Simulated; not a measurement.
All numbers below come from DFT PBE, scalar-relativistic, plane waves, PAW. Settings: cutoff 420 eV, Γ-centred meshes spaced at most about 0.3 Å⁻¹, and about 0.25 Å⁻¹ or finer for metals (2π included), Gaussian smearing. No spin polarisation.

The zero of energy is the elements' standard structures at the same level; no fitted shifts are applied.

All energies are static (0 K, no zero-point motion). Only the structures computed here compete, so a lower one can exist. The reference form of C is held partly by dispersion forces, which this level lacks.

A search for Ti3C2 gave 6 distinct relaxed structures, 1 of them from databases. Coordination counts C atoms around Ti (those within 1.25 times the shortest such distance or 1.15 times the sum of covalent radii; a plus sign parts nearer from farther groups; a slash parts the counts of unlike sites). Cells relaxed within their symmetry can be saddle points.

Q: Which structure of Ti3C2 came out lowest?

A: The one with space group P-3m1 (No. 164), reached from: Y2O3 type (P-3m1). It has a = 3.096 Å, c = 7.308 Å, 12.1 Å³/atom, no gap on the mesh. Ti on a site of symmetry -3m is surrounded by 6 C at 2.20 Å; Ti on a site of symmetry 3m has 3 C at 2.08 Å; C has 3 Ti at 2.08 Å and 3 Ti at 2.20 Å. Its energy over the elements is −0.74 eV/atom. Whether it is stable depends on the other phases of the system, which aren't compared here. It is an invented cell; the lowest one relaxed from a database has space group P6_3/mmc (No. 194) and lies 36 meV/atom higher.

```
Ti C
1.0
     3.09564    0.00000    0.00000
    -1.54782    2.68090    0.00000
     0.00000    0.00000    7.30789
Ti C
3 2
Direct
  0.00000 0.00000 0.00000
  0.33333 0.66667 0.67892
  0.66667 0.33333 0.32108
  0.33333 0.66667 0.17649
  0.66667 0.33333 0.82351
```

Q: How much higher is the P6/mmm structure with 12.7 Å³/atom and coordination Ti 2+4 (reached from: random cell)?

A: 1.65 eV/atom. It has no gap on its mesh. It holds C–C chains (shortest 1.36 Å).

Q: How much higher is the P6/mmm structure with 13.0 Å³/atom and coordination Ti 2/6 (reached from: random cell)?

A: 1.61 eV/atom. It has no gap on its mesh.

Some structure types and database cells were kept out of the candidates from the start, so a known form may be missing.
